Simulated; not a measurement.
Band table of CoO

```
CELL_PARAMETERS angstrom
0.00000 2.12378 2.12378
2.12378 0.00000 2.12378
2.12378 2.12378 0.00000
ATOMIC_POSITIONS crystal
Co 0.00000 0.00000 0.00000
O 0.50000 0.50000 0.50000
```

Atoms are numbered in the order listed.

The structure comes from a relaxation in the same program, started in the rocksalt type, and has space group Fm-3m. Whether it is a known phase or the ground state wasn't checked.

Semilocal functionals without U often leave such compounds metallic or with too small a gap, and the real magnetic order may differ.

The magnetic state is the one reached from the start moments; no search over orders was made, so it needn't be the ground state.

Method: DFT, PBE, all-electron LAPW, scalar-relativistic.

Sampling and basis: a Γ-centred 13×13×13 k mesh, Fermi–Dirac smearing of 0.08 eV, basis error target 0.25 meV/atom, spin-polarised from start moments Co1 2 μB, ending with a cell moment of 2.87 μB.

Path points, in fractions of the reciprocal vectors: Γ (0.000, 0.000, 0.000), X (0.500, 0.000, 0.500), U (0.625, 0.250, 0.625), K (0.375, 0.375, 0.750), L (0.500, 0.500, 0.500), W (0.500, 0.250, 0.750). Levels in eV from the Fermi level, spin down; bands 6 to 16, counted from the lowest band of the run. The gap is zero.

```
# k(1/Å) point b6 b7 b8 b9 b10 b11 b12 b13 b14 b15 b16
0.000 Γ -19.84 -2.67 -2.67 -2.67 -1.12 -1.12 -1.12 0.12 0.12 1.51 16.67
0.185 - -19.78 -3.22 -2.82 -2.82 -1.17 -0.96 -0.96 0.13 0.38 1.95 15.91
0.370 - -19.62 -4.22 -3.11 -3.11 -1.30 -0.61 -0.61 0.19 0.67 3.09 14.87
0.555 - -19.39 -5.16 -3.40 -3.40 -1.49 -0.26 -0.26 0.26 0.89 4.45 14.01
0.740 - -19.12 -5.87 -3.64 -3.64 -1.72 -0.01 -0.01 0.36 1.07 5.67 13.33
0.925 - -18.86 -6.31 -3.79 -3.79 -1.93 0.12 0.12 0.45 1.19 6.52 11.62
1.109 - -18.66 -6.49 -3.88 -3.88 -2.11 0.16 0.16 0.53 1.20 6.84 10.64
1.294 - -18.53 -6.52 -3.92 -3.92 -2.23 0.15 0.15 0.58 1.12 6.77 10.32
1.479 X -18.49 -6.52 -3.93 -3.93 -2.27 0.14 0.14 0.60 1.07 6.70 10.27
1.545 - -18.49 -6.51 -3.99 -3.94 -2.23 0.14 0.14 0.62 1.08 6.73 10.26
1.610 - -18.48 -6.49 -4.15 -3.97 -2.12 0.13 0.14 0.69 1.09 6.82 10.26
1.675 - -18.48 -6.46 -4.37 -4.02 -1.96 0.12 0.14 0.79 1.12 6.96 10.26
1.741 - -18.46 -6.42 -4.64 -4.09 -1.78 0.10 0.15 0.92 1.14 7.14 10.25
1.806 - -18.45 -6.36 -4.92 -4.16 -1.60 0.08 0.15 1.09 1.17 7.37 10.25
1.871 - -18.44 -6.30 -5.20 -4.24 -1.41 0.05 0.15 1.19 1.27 7.64 10.24
1.937 - -18.43 -6.22 -5.48 -4.31 -1.22 0.02 0.15 1.20 1.47 7.93 10.24
2.002 U -18.42 -6.13 -5.75 -4.39 -1.04 -0.02 0.15 1.21 1.67 8.23 10.25
2.115 - -18.41 -6.11 -5.81 -4.47 -0.91 -0.05 0.15 1.20 1.77 8.45 10.02
2.229 - -18.41 -6.17 -5.74 -4.61 -0.74 -0.12 0.15 1.18 1.84 8.74 9.79
2.342 - -18.41 -6.23 -5.63 -4.76 -0.55 -0.23 0.14 1.16 1.87 9.02 9.58
2.455 - -18.41 -6.25 -5.57 -4.82 -0.39 -0.36 0.14 1.16 1.88 9.19 9.45
2.568 - -18.41 -6.23 -5.63 -4.76 -0.55 -0.23 0.14 1.16 1.87 9.02 9.58
2.682 - -18.41 -6.17 -5.74 -4.61 -0.74 -0.12 0.15 1.18 1.84 8.74 9.79
2.795 - -18.41 -6.11 -5.81 -4.47 -0.91 -0.05 0.15 1.20 1.77 8.45 10.02
2.908 K -18.42 -6.13 -5.75 -4.39 -1.04 -0.02 0.15 1.21 1.67 8.23 10.25
3.104 - -18.43 -6.38 -5.80 -4.56 -0.52 -0.15 0.13 1.17 2.25 8.91 9.37
3.300 - -18.53 -6.68 -5.37 -4.62 -0.31 -0.15 0.07 1.06 2.65 7.76 10.37
3.496 - -18.74 -6.58 -4.88 -4.53 -0.50 -0.06 -0.01 0.90 2.72 6.57 11.11
3.693 - -19.02 -6.09 -4.34 -4.28 -0.69 -0.25 -0.11 0.71 2.42 5.40 11.89
3.889 - -19.33 -5.28 -3.89 -3.78 -0.86 -0.49 -0.38 0.52 1.83 4.21 12.96
4.085 - -19.59 -4.26 -3.40 -3.26 -1.00 -0.76 -0.69 0.36 1.09 3.00 14.29
4.281 - -19.77 -3.22 -2.91 -2.84 -1.09 -1.01 -0.97 0.21 0.42 1.96 15.75
4.477 Γ -19.84 -2.67 -2.67 -2.67 -1.12 -1.12 -1.12 0.12 0.12 1.51 16.67
4.637 - -19.79 -3.05 -2.82 -2.82 -1.07 -1.07 -1.03 0.26 0.26 1.81 15.97
4.797 - -19.67 -3.86 -3.16 -3.16 -0.94 -0.94 -0.88 0.64 0.64 2.53 14.67
4.957 - -19.48 -4.80 -3.57 -3.57 -0.78 -0.78 -0.72 1.12 1.12 3.39 13.30
5.118 - -19.24 -5.71 -3.95 -3.95 -0.60 -0.60 -0.53 1.62 1.62 4.22 12.06
5.278 - -18.99 -6.52 -4.28 -4.28 -0.42 -0.42 -0.30 2.08 2.08 4.85 11.08
5.438 - -18.76 -7.16 -4.52 -4.52 -0.26 -0.26 -0.08 2.45 2.45 5.20 10.47
5.598 - -18.59 -7.57 -4.67 -4.67 -0.16 -0.16 0.11 2.69 2.69 5.30 10.20
5.758 L -18.54 -7.72 -4.72 -4.72 -0.12 -0.12 0.18 2.77 2.77 5.30 10.14
5.889 - -18.53 -7.67 -4.76 -4.72 -0.14 -0.12 0.17 2.64 2.74 5.53 10.10
6.020 - -18.51 -7.52 -4.87 -4.69 -0.20 -0.13 0.14 2.34 2.65 6.09 10.00
6.150 - -18.49 -7.29 -5.04 -4.67 -0.27 -0.17 0.13 1.99 2.49 6.84 9.83
6.281 - -18.46 -6.99 -5.23 -4.67 -0.33 -0.23 0.13 1.66 2.30 7.69 9.62
6.412 - -18.43 -6.63 -5.42 -4.71 -0.37 -0.31 0.14 1.38 2.08 8.58 9.40
6.543 - -18.41 -6.25 -5.57 -4.82 -0.39 -0.36 0.14 1.16 1.88 9.19 9.45
6.673 - -18.39 -5.90 -5.68 -4.99 -0.39 -0.39 0.14 1.01 1.74 9.05 10.18
6.804 W -18.39 -5.71 -5.71 -5.11 -0.39 -0.39 0.14 0.96 1.69 9.00 10.50
6.897 - -18.39 -5.90 -5.50 -5.08 -0.60 -0.23 0.14 0.96 1.67 8.86 10.39
6.989 - -18.40 -6.07 -5.26 -4.97 -0.84 -0.10 0.14 0.95 1.60 8.50 10.31
7.081 - -18.42 -6.21 -5.01 -4.80 -1.11 -0.01 0.14 0.93 1.49 8.04 10.27
7.174 - -18.44 -6.32 -4.74 -4.59 -1.40 0.05 0.14 0.90 1.35 7.60 10.25
7.266 - -18.46 -6.40 -4.46 -4.36 -1.70 0.10 0.14 0.84 1.22 7.22 10.25
7.359 - -18.48 -6.47 -4.21 -4.14 -1.98 0.12 0.14 0.74 1.13 6.93 10.26
7.451 - -18.49 -6.50 -4.01 -3.99 -2.19 0.13 0.14 0.64 1.08 6.76 10.26
7.544 X -18.49 -6.52 -3.93 -3.93 -2.27 0.14 0.14 0.60 1.07 6.70 10.27
```

The run behind this (2 atoms in its input) took 60 s of wall time on one thread (processor not recorded). The command was `dft run input.yaml --threads 1 --pin off --max-ram 3072MiB --backend cpu --events-out ev --progress --plain --runs-dir out`. The program was a development build.
